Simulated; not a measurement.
# One input, then a changed one: SnP

First run: DFT, PBEsol, all-electron PAW with datasets made for the crystal, scalar-relativistic.

Command: `dft run input.yaml --threads 1 --pin off --max-ram 2048MiB --backend cpu --events-out ev --progress --plain --runs-dir out` It took 74 s on 1 thread of AMD EPYC 7571, with other jobs on the host, peak memory 0.78 GiB.

```yaml
crystal:
  lattice:
    - [-1.9101164329, 1.9101164329, 2.9693570462]
    - [1.9101164329, -1.9101164329, 2.9693570462]
    - [1.9101164329, 1.9101164329, -2.9693570462]
  atoms:
    - { symbol: Sn, position: [-0.0059213838, -0.0059213838, 0.0] }
    - { symbol: P, position: [0.4339213838, 0.4339213838, 0.0] }
kpoints:
  mp_grid: { grid: [15, 15, 15] }
scf:
  occupations: { method: fermi_dirac, width: 0.05 }
hamiltonian:
  xc: pbesol
  pseudopotentials: { kind: all_electron, datasets: crystal }
output:
  forces: true
  stress: true
  eigenvalues: true
  efg: { contact_densities: true }
```

The cell comes from a relaxation on PAW files under the same functional, begun from a database entry that needn't be the ground state.

It converges in 8 SCF iterations at a pressure of 0.00 GPa.

A second run of a changed input logged this at its end:

```
Error: invalid value for `kpoints.mp_grid.kspacing`: mutually exclusive with `grid` — set one or the other
```

Task: What was wrong with the input?

Result: The fault: a k mesh that is ill-formed (a zero count, or a grid and a spacing together), by this change (others could give a like log):
```diff
 kpoints:
-  mp_grid: { grid: [15, 15, 15] }
+  mp_grid: { grid: [15, 15, 15], kspacing: 0.3 }
 scf:
   occupations: { method: fermi_dirac, width: 0.05 }
+  max_iter: 75
 hamiltonian:
```
